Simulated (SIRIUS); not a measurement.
# TaO (P1) in SIRIUS: single point with PBE

Aim: the single point of TaO with PBE.

Program: SIRIUS 7.10.0. These are calculated values, not measurements. Logs are shortened: lines on timing, memory, paths and dates and some standing lists are left out, and cuts for length are marked. The log counts tension as positive stress, the text compression.

**1. The cell of the first run**

The typed cell holds 2 atoms: a = 3.066 Å, b = 3.066 Å, c = 3.855 Å, α = 90.00°, β = 90.00°, γ = 120.00°.

The cell was built by a generator and needn't be a form met in nature.

**2. Single point, PBE (atoms moved at random, drawn with an rms of 0.05 Å)**

sirius.json reads:

```json
{
  "control": {
    "processing_unit": "cpu",
    "verbosity": 2,
    "num_bands_to_print": 17,
    "print_forces": true,
    "print_stress": true
  },
  "parameters": {
    "electronic_structure_method": "pseudopotential",
    "xc_functionals": ["XC_GGA_X_PBE", "XC_GGA_C_PBE"],
    "gk_cutoff": 9.2,
    "pw_cutoff": 18.4,
    "ngridk": [10, 10, 7],
    "shiftk": [0, 0, 0],
    "smearing": "fermi_dirac",
    "smearing_width": 0.0018374661,
    "num_bands": 17,
    "num_mag_dims": 0,
    "num_dft_iter": 100,
    "energy_tol": 1e-08,
    "density_tol": 1e-06
  },
  "iterative_solver": {
    "type": "davidson",
    "min_tolerance": 1e-09,
    "tolerance_scale": [0.1, 0.25]
  },
  "mixer": {
    "type": "anderson",
    "beta": 0.7,
    "max_history": 8
  },
  "settings": {
    "tol_ne": 1e-10,
    "pseudo_grid_cutoff": 6.5
  },
  "unit_cell": {
    "lattice_vectors": [
      [5.794108167976, 0.0, 0.0],
      [-2.897063532619, 5.017846470503, 0.0],
      [0.0, 0.0, 7.284932004955]
    ],
    "atom_coordinate_units": "lattice",
    "atom_types": ["Ta", "O"],
    "atom_files": {
      "O": "O.json",
      "Ta": "Ta.json"
    },
    "atoms": {
      "Ta": [
        [-0.00118, 0.004284, 0.499205]
      ],
      "O": [
        [-0.000175, -0.001939, -0.002834]
      ]
    }
  }
}
```

Potentials or basis: PseudoDojo 0.4.1 PBE standard (scalar relativistic).

Launch:

```
> upf_to_json O.upf
> upf_to_json Ta.upf
> OMP_NUM_THREADS=1 sirius.scf --input=sirius.json --output=out.json --task=0
```

What it wrote:

```text
[info] SIRIUS version : 7.10.0
[info] number of MPI ranks           : 1
[info] MPI grid                      : 1 1
[info] maximum number of OMP threads : 1
[fft] FFT context for density and potential
[fft] =====================================
[fft]   comm size                             : 1
[fft]   plane wave cutoff                     : 18.4
[fft]   grid size                             : 36 36 45   total : 58320
[fft]   grid limits                           : -17 18   -17 18   -22 22
[fft]   number of G-vectors within the cutoff : 11104
[fft]   local number of G-vectors             : 11104
[fft]   number of G-shells                    : 5755
[fft] FFT context for coarse grid
[fft] =====================================
[fft]   comm size                             : 1
[fft]   plane wave cutoff                     : 18.4
[fft]   grid size                             : 36 36 45   total : 58320
[fft]   grid limits                           : -17 18   -17 18   -22 22
[fft]   number of G-vectors within the cutoff : 11104
[fft]   local number of G-vectors             : 11104
[fft]   number of G-shells                    : 5755
[unit cell] lattice vectors
[unit cell]   a1 :       5.7941081680      0.0000000000      0.0000000000
[unit cell]   a2 :      -2.8970635326      5.0178464705      0.0000000000
[unit cell]   a3 :       0.0000000000      0.0000000000      7.2849320050
[unit cell] reciprocal lattice vectors
[unit cell]   b1 :       1.0844093905      0.6260858953     -0.0000000000
[unit cell]   b2 :       0.0000000000      1.2521677066      0.0000000000
[unit cell]   b3 :       0.0000000000     -0.0000000000      0.8624905906
[unit cell] unit cell volume :       211.80171405 [a.u.^3]
[unit cell] 1/sqrt(omega)    :         0.06871242
[unit cell] MT volume        :         0.00000000 ( 0.00%)
[unit cell] IT volume        :       211.80171405 (100.00%)
[unit cell] number of atom types : 2
[unit cell] type id : 0 symbol : Ta mt_radius :  14.490000 num_atoms : 1
[unit cell] type id : 1 symbol :  O mt_radius :   9.350000 num_atoms : 1
[unit cell] total number of atoms : 2
[unit cell] number of symmetry classes : 2
[unit cell] number of PAW atoms : 0
[unit cell] atom id  type id  class id             position                      vector_field
[unit cell] ------------------------------------------------------------------------------------------
[unit cell]      0        0        0     -0.00118   0.00428   0.49921      0.00000   0.00000   0.00000
[unit cell]      1        1        1     -0.00017  -0.00194  -0.00283      0.00000   0.00000   0.00000
[unit cell] atom id         position (Cartesian, a.u.)
[unit cell] ---------------------------------------------
[... 329 lines left out ...]
[find] xc contribution                :     -18.90650839
[find] ewald contribution             :     -56.11945884
[find] PAW contribution               :       0.00000000
[find] smearing (-TS)                 :      -0.00091228
[find] SCF correction                 :      -0.00000443
[find] Total energy                   :     -81.66135358 (Ha),    -163.32270716 (Ry)
[find] Free energy (E-TS)             :     -81.66226586 (Ha),    -163.32453173 (Ry)
[find] band gap (eV)                  :       0.00000000
[find] Efermi                         :       0.43496729
[find] iteration : 11, RMS : 1.499210817525e-07, energy difference : 7.458467621291e-09
[find] Hartree energy of density residual : 2.010253012827e-12
[find] bands are converged : true
[find] iterative solver converged : true
[find] converged after 12 SCF iterations!
[find] Charges and magnetic moments
[find] --------------------------------------------------------------------------------
[find] total charge          : 19.000000
[find] Energy
[find] --------------------------------------------------------------------------------
[find] valence_eval_sum               :      -6.96361191
[find] <rho|V^{XC}>                   :     -14.76388050
[find] <rho|E^{XC}>                   :     -18.90650839
[find] <mag|B^{XC}>                   :       0.00000000
[find] <rho|V^{H}>                    :      28.87130102
[find] one-electron contribution      :     -21.07103243 (Ha),     -42.14206485 (Ry)
[find] hartree contribution           :      14.43565051
[find] xc contribution                :     -18.90650839
[find] ewald contribution             :     -56.11945884
[find] PAW contribution               :       0.00000000
[find] smearing (-TS)                 :      -0.00091228
[find] SCF correction                 :      -0.00000443
[find] Total energy                   :     -81.66135358 (Ha),    -163.32270716 (Ry)
[find] Free energy (E-TS)             :     -81.66226586 (Ha),    -163.32453173 (Ry)
[find] band gap (eV)                  :       0.00000000
[find] Efermi                         :       0.43496729
[ground_state] === stress tensor components [kbar] ===
[ground_state] === stress_kin ===
[ground_state] -26272.773207   -0.371591   -0.128828
[ground_state]    -0.371591-26272.569835    0.168613
[ground_state]    -0.128828    0.168613-25324.331385
[ground_state] === stress_har ===
[ground_state] -3542.425686    0.633650   -0.944455
[ground_state]     0.633650-3542.774794    1.236466
[ground_state]    -0.944455    1.236466-12967.113418
[ground_state] === stress_ewald ===
[ground_state] 33151.789340    2.144920   -2.731077
[ground_state]     2.14492033150.612455    3.575488
[ground_state]    -2.731077    3.57548811652.173493
[ground_state] === stress_vloc ===
[ground_state] -3637.283637   -2.259072    3.686795
[ground_state]    -2.259072-3636.041606   -4.826676
[ground_state]     3.686795   -4.82667626393.357345
[ground_state] === stress_xc ===
[ground_state] -5445.598223   -0.004806   -0.011829
[ground_state]    -0.004806-5445.595638    0.015483
[ground_state]    -0.011829    0.015483-5492.935323
[ground_state] === stress_core ===
[ground_state] 11756.811603    0.015077    0.004233
[ground_state]     0.01507711756.803297   -0.005541
[ground_state]     0.004233   -0.00554111749.284498
[ground_state] === stress_nonloc ===
[ground_state] -6009.188617   -0.147123    0.104371
[ground_state]    -0.147123-6009.108251   -0.136607
[ground_state]     0.104371   -0.136607-5989.168611
[ground_state] === stress_us_nl ===
[ground_state] -6009.188617   -0.147123    0.104371
[ground_state]    -0.147123-6009.108251   -0.136607
[ground_state]     0.104371   -0.136607-5989.168611
[ground_state] === stress_total ===
[ground_state]     1.331572    0.011054   -0.020790
[ground_state]     0.011054    1.325629    0.027226
[ground_state]    -0.020790    0.027226   21.266598
[ground_state] ==== total Forces in Ha/bohr =====
[ground_state] atom:    0, force:       0.0003186     -0.0004171     -0.0013359
[ground_state] atom:    1, force:      -0.0003186      0.0004172      0.0013576
[ground_state] ==== ultrasoft contribution from Qij =====
[ground_state] atom:    0, force:       0.0000000      0.0000000      0.0000000
[ground_state] atom:    1, force:       0.0000000      0.0000000      0.0000000
[ground_state] ==== non-local contribution from Beta-projector =====
[ground_state] atom:    0, force:       0.0001527     -0.0001999     -0.0021418
[ground_state] atom:    1, force:      -0.0025888      0.0033889     -0.0080196
[ground_state] ==== contribution from local potential =====
[ground_state] atom:    0, force:       0.0347073     -0.0454384      0.1126756
[ground_state] atom:    1, force:      -0.0319890      0.0418796     -0.1020298
[ground_state] ==== contribution from core density =====
[ground_state] atom:    0, force:      -0.0002666      0.0003491     -0.0004577
[ground_state] atom:    1, force:      -0.0000156      0.0000208     -0.0000045
[ground_state] ==== Ewald forces from ions =====
[ground_state] atom:    0, force:      -0.0342748      0.0448721     -0.1114106
[ground_state] atom:    1, force:       0.0342748     -0.0448721      0.1114106
[~DFT_ground_state] local op. applied: 178158
[~DFT_ground_state] evp. work count: 43844.6
[~DFT_ground_state] number of iterative solver steps: 15245
```

Run time: 6.5 min. Hardware: 1 thread of Arm Neoverse V1, shared host; peak memory 2.1 GiB.

Results:

```
Free energy            : -2222.1435 eV
Pressure               : -0.8 GPa
Largest force          : 0.075 eV/Å
Band gap on the k mesh : none (metal or under the smearing width)
```

Forces in eV/Å, atoms in the order of the input:
```
Ta   0.016 -0.021 -0.069
O   -0.016  0.021  0.070
```

Stress tensor (GPa, compression positive):
```
-0.13  0.00  0.00
 0.00 -0.13  0.00
 0.00  0.00 -2.13
```

Caveat: an odd number of electrons without spin polarisation forces a metal; a magnetic or distorted state may lie lower.
